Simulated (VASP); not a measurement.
V3As:

```
CELL_PARAMETERS angstrom
4.02718 0.00000 0.00000
0.00000 4.02718 0.00000
0.00000 0.00000 4.02718
ATOMIC_POSITIONS crystal
V 0.00000 0.50000 0.50000
V 0.50000 0.00000 0.50000
V 0.50000 0.50000 0.00000
As 0.00000 0.00000 0.00000
```

The cell was built by a generator and needn't be a form met in nature.

Base run:

```yaml
Program: VASP 6.6.1
Functional: PBE
Potentials_or_basis: VASP PAW PBE potentials, release 64 (V_sv, As)
Cutoff: 520 eV
k_mesh: 5 × 5 × 5
Occupations: fermi-dirac, width 0.1 eV
Spin: no spin polarisation
```

Its results: band gap on the k mesh none (metal or under the smearing width); pressure -23.1 GPa.

Problem. The run is repeated on the same cell with these changes: further incar settings from ALGO = Fast; EDIFF = 1e-06; NBANDS = 30 to ALGO = Fast; EDIFF = 1e-07; NBANDS = 30; hubbard terms from none to V d U = 3.0 eV. What comes out?

Solution. Band gap on the k mesh none (metal or under the smearing width); pressure -19.0 GPa.

Caveats: so large a pressure means that the cell lies far from this level's equilibrium, or that cutoff or potentials fall short (some runs); U without spin polarisation on a metal has little footing (some runs); the U is typed as a test and isn't derived for this compound (some runs).

Not every run made on this cell is shown here.

Wall-clock times with 4 atoms in the input: PBE single point, 28 s; PBE+U single point, 32 s. They ran on one MPI rank of Intel Xeon Platinum 8259CL (Skylake/Cascade Lake). Launch command: `mpirun -np 1 vasp_std > vasp.out`. Each time covers all that its run computed. The hosts were shared, so the times are rough.
